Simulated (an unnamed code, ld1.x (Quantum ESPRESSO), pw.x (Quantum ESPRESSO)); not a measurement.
What a changed setting does to a pw.x run (fcc Si)

Potential: norm-conserving Troullier–Martins (Kleinman–Bylander form), ld1.x (Quantum ESPRESSO) 7.5, PBE; core [Ne], reference 3s2 3p1; waves: 3s (bound): rc 2.48 bohr; 3p (bound): rc 2.40 bohr; 3d channel at -0.1 Ry: rc 2.20 bohr; local part: the d channel; core correction: none.

The reference run (k-mesh 15³, cutoffs 35/140 Ry, Fermi–Dirac 0.01 Ry, mixing_beta 0.4, conv_thr 1e-9, no spin) gives 0.69 GPa at 14.425 Å³/atom, where all-electron LAPW gives 0.32 GPa. This run, with its own iteration cap, changes nbnd to 1, a wrong or extreme entry chosen on purpose.

```
&control
  calculation='scf', prefix='x', pseudo_dir='./', outdir='./tmp', tstress=.true., disk_io='none'
/
&system
  ibrav=0, nat=1, ntyp=1, ecutwfc=35, ecutrho=140, nbnd=1,
  occupations='smearing', smearing='fd', degauss=0.01
/
&electrons
  conv_thr=1e-09, mixing_beta=0.4, electron_maxstep=70
/
ATOMIC_SPECIES
Si 1.0 Si.UPF
CELL_PARAMETERS angstrom
  0.00000000 1.93209559 1.93209559
  1.93209559 0.00000000 1.93209559
  1.93209559 1.93209559 0.00000000
ATOMIC_POSITIONS crystal
Si 0.0000 0.0000 0.0000
K_POINTS automatic
15 15 15 0 0 0
```

```bash
pw.x < Si.scf.in > Si.scf.out
```

Question: How does the run end?

Answer: It stops with "setup: too few bands". There must be at least as many bands as half the electrons, and more with smearing.

```
Error in routine setup (1):
     too few bands
```

Time and hardware: one of the runs behind this took 1.1 s of wall time on one thread of Arm Neoverse V1. The host was shared, so the time is rough.
